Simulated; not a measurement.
Method: DFT PBE, scalar-relativistic, plane waves, PAW. All cells share a 420 eV cutoff and Γ-centred k meshes spaced about 0.3 Å⁻¹ or finer (0.25 for metals, 2π included). No spin polarisation.

These are static total energies at zero pressure.

Compare these two cells of ZrTi₂B₃, each relaxed at this level.

1.

```yaml
crystal:
  lattice:
    - [1.68505, -13.32559, 0.00000]
    - [1.68505, 13.32559, 0.00000]
    - [0.00000, 0.00000, 3.11468]
  atoms:
    - { symbol: Zr, position: [0.05229, 0.94771, 0.25000] }
    - { symbol: Zr, position: [0.94771, 0.05229, 0.75000] }
    - { symbol: Ti, position: [0.28405, 0.71595, 0.75000] }
    - { symbol: Ti, position: [0.37379, 0.62621, 0.25000] }
    - { symbol: Ti, position: [0.71595, 0.28405, 0.25000] }
    - { symbol: Ti, position: [0.62621, 0.37379, 0.75000] }
    - { symbol: B, position: [0.48320, 0.51680, 0.25000] }
    - { symbol: B, position: [0.51680, 0.48320, 0.75000] }
    - { symbol: B, position: [0.84746, 0.15254, 0.75000] }
    - { symbol: B, position: [0.81025, 0.18975, 0.25000] }
    - { symbol: B, position: [0.15254, 0.84746, 0.25000] }
    - { symbol: B, position: [0.18975, 0.81025, 0.75000] }
```

2.

```yaml
crystal:
  lattice:
    - [1.69432, -4.41460, 0.00000]
    - [1.69432, 4.41460, 0.00000]
    - [0.00000, 0.00000, 9.37070]
  atoms:
    - { symbol: Zr, position: [0.85108, 0.14892, 0.25000] }
    - { symbol: Zr, position: [0.14892, 0.85108, 0.75000] }
    - { symbol: Ti, position: [0.13886, 0.86114, 0.08122] }
    - { symbol: Ti, position: [0.86114, 0.13886, 0.91878] }
    - { symbol: Ti, position: [0.13886, 0.86114, 0.41878] }
    - { symbol: Ti, position: [0.86114, 0.13886, 0.58122] }
    - { symbol: B, position: [0.55363, 0.44637, 0.91886] }
    - { symbol: B, position: [0.44637, 0.55363, 0.08114] }
    - { symbol: B, position: [0.44637, 0.55363, 0.41886] }
    - { symbol: B, position: [0.55363, 0.44637, 0.58114] }
    - { symbol: B, position: [0.55822, 0.44177, 0.25000] }
    - { symbol: B, position: [0.44177, 0.55822, 0.75000] }
```

Problem. Which placement of the atoms is lower in energy, and by how much?

Solution. Cell 1 is lower, by 7 meV/atom. The two share one framework of sites and differ in which element sits where. Cell 1 has space group Cmcm (No. 63), 11.7 Å³/atom and no gap on its mesh; cell 2 has space group Cmcm (No. 63), 11.7 Å³/atom and no gap. Counting B atoms around Ti and Zr (those within 1.25 times the shortest such distance or 1.15 times the sum of covalent radii, 1.27 where that leaves under three; a plus sign parts nearer from farther groups; a slash parts the counts of unlike sites), cell 1 has Zr 7, Ti 6+1/7 and cell 2 has Zr 7, Ti 6+1. Cell 1 and cell 2 both hold B–B chains. In cell 1, around Zr lie 6 B at 2.48–2.50 Å, 1 B at 2.67 Å, 4 Ti at 3.02 Å and 6 Zr at 3.11–3.37 Å; Ti on its first site is surrounded by 7 B at 2.39–2.51 Å and 6 Ti at 2.85–2.93 Å; B on its first site has 2 B at 1.80 Å and 6 Zr at 2.48–2.50 Å; 3 more sites not described. In cell 2, around Zr lie 7 B at 2.47–2.59 Å and 8 Ti at 2.98–3.11 Å; Ti has 6 B at 2.40–2.42 Å, 1 B at 2.72 Å, 4 Ti at 2.89–3.16 Å and 4 Zr at 2.98–3.11 Å; around B on a site of symmetry m lie 2 B at 1.79–1.87 Å, 4 Ti at 2.40 Å, 2 Zr at 2.47 Å and 1 Ti at 2.72 Å; 1 more site not described. Both come from trial cells of a structure search.

The k mesh leaves some 4 meV/atom of noise in the energy of each metallic cell. Trial moments fell under 0.15 μB along the way in Cmcm; another start might hold them. Cells relaxed within their symmetry can be saddle points.

Wall time of the runs with 12 atoms in the input, where recorded: PBE single point (2 runs), 49 s to 2.3 min each; PBE cell relaxation (2 runs), 3.9 to 9.1 min each. They ran on one thread of AMD EPYC 7R43 (Zen 3). Launch command: `dft run input.yaml --threads 1 --pin off --max-ram 2560MiB --backend cpu --events-out ev --progress --plain --runs-dir out`. Each time covers all that its run computed. The hosts were shared, and the program was a development build.
